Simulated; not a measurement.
# InGaN2: band edges up the ladder

The task here is to estimate one member of a computed series from the others.

Program: an electronic-structure code. Level of theory: DFT PBEsol, scalar-relativistic, plane waves, PAW. These are calculated values, not measurements.

That is the level of the relaxation; later steps name their own.

## Starting point

It takes space group Cc (No. 9, monoclinic). Conventional cell: a = 6.722 Å, b = 11.642 Å, c = 5.416 Å, α = 90.00°, β = 90.00°, γ = 90.00°. Ga (site symmetry 1) is surrounded by 4 N at 2.03 to 2.06 Å. In (site symmetry 1) is surrounded by 4 N at 2.03 to 2.06 Å. N (site symmetry 1) is surrounded by 2 Ga at 2.03 to 2.06 Å and 2 In at 2.06 Å. Around N (site symmetry 1) lie 3 Ga at 2.03 to 2.06 Å and 1 In at 2.06 Å. N (site symmetry 1) has 3 In at 2.03 to 2.06 Å and 1 Ga at 2.06 Å as nearest neighbours. N (site symmetry 1) is surrounded by 2 In at 2.03 to 2.06 Å and 2 Ga at 2.06 Å.

Structure file:

```
CELL_PARAMETERS angstrom
0.00000 0.00000 -5.41554
-6.72163 0.00000 0.00000
3.36081 5.82110 0.00000
ATOMIC_POSITIONS crystal
Ga 0.00000 0.66667 0.33333
Ga 0.00000 0.16667 0.33333
In 0.00000 0.66667 0.83333
In 0.00000 0.16667 0.83333
Ga 0.50000 0.33333 0.16667
In 0.50000 0.83333 0.16667
Ga 0.50000 0.33333 0.66667
In 0.50000 0.83333 0.66667
N 0.62500 0.66667 0.33333
N 0.62500 0.16667 0.33333
N 0.62500 0.66667 0.83333
N 0.62500 0.16667 0.83333
N 0.12500 0.33333 0.16667
N 0.12500 0.83333 0.16667
N 0.12500 0.33333 0.66667
N 0.12500 0.83333 0.66667
```

Set-up of the first run:

(A quick probe on a coarse mesh, which set the mesh and smearing, is not shown.)

input.yaml

```yaml
crystal:
  lattice:
    - [0.0, 0.0, -5.41554226]
    - [-6.72162685, 0.0, 0.0]
    - [3.36081342, 5.8210996, 0.0]
  atoms:
    - { symbol: Ga, position: [0.0, 0.66666667, 0.33333333] }
    - { symbol: Ga, position: [0.0, 0.16666667, 0.33333333] }
    - { symbol: In, position: [0.0, 0.66666667, 0.83333333] }
    - { symbol: In, position: [0.0, 0.16666667, 0.83333333] }
    - { symbol: Ga, position: [0.5, 0.33333333, 0.16666667] }
    - { symbol: In, position: [0.5, 0.83333333, 0.16666667] }
    - { symbol: Ga, position: [0.5, 0.33333333, 0.66666667] }
    - { symbol: In, position: [0.5, 0.83333333, 0.66666667] }
    - { symbol: "N", position: [0.625, 0.66666667, 0.33333333] }
    - { symbol: "N", position: [0.625, 0.16666667, 0.33333333] }
    - { symbol: "N", position: [0.625, 0.66666667, 0.83333333] }
    - { symbol: "N", position: [0.625, 0.16666667, 0.83333333] }
    - { symbol: "N", position: [0.125, 0.33333333, 0.16666667] }
    - { symbol: "N", position: [0.125, 0.83333333, 0.16666667] }
    - { symbol: "N", position: [0.125, 0.33333333, 0.66666667] }
    - { symbol: "N", position: [0.125, 0.83333333, 0.66666667] }
basis:
  ecutwfc: 420
kpoints:
  mp_grid: { grid: [4, 3, 3] }
hamiltonian:
  xc: pbesol
scf:
  occupations: { method: gaussian, width: 0.1 }
output:
  forces: true
  stress: true
  eigenvalues: true
relax:
  adjacent_minimum: "off"
  f_tol: 0.05
  max_steps: 80
  cell: { stress_tol: 0.5 }
```

Command:

```bash
> dft run input.yaml --threads 4 --pin off --max-ram 10240MiB --backend cpu --events-out ev --progress --plain --runs-dir out
```

Steps of the session up to this table: Rough relaxation on the coarse mesh; The relaxation; Band edges over the whole zone; The run at PBEsol; Levels with PBEsol on the hybrid's mesh; Levels with HSE06; Levels with PBEsol, spin-orbit coupling; Levels with r2SCAN.

One table of the session follows, with a row left open; its other results are not shown here.

```
                      level  gap (eV)  least direct gap (eV)
                     PBEsol      0.50                   0.50
PBEsol on the hybrid's mesh         ?                      ?
                      HSE06      1.64                   1.64
PBEsol, spin-orbit coupling      0.50                   0.50
                     r2SCAN      0.87                   0.87
```

Q: Estimate the row for PBEsol on the hybrid's mesh from the others.

The run gave: gap (eV): 0.48; least direct gap (eV): 0.48. In the column «gap (eV)» it is the lowest.

Gaps are by band count over the mesh and the named points; a gap of 0 means that the bands overlap or touch.

Timing: 9 timed runs behind this (inputs of 16 atoms) took 4.7 s to 9.1 min of wall time each (median 95 s), on 4 threads of Arm Neoverse V2. For example: PBEsol single point, 5.9 s; PBEsol cell relaxation (2 runs), 44 s to 4.5 min each. Each time covers all that its run computed. The hosts were shared, so the times are rough. The program was a development build.
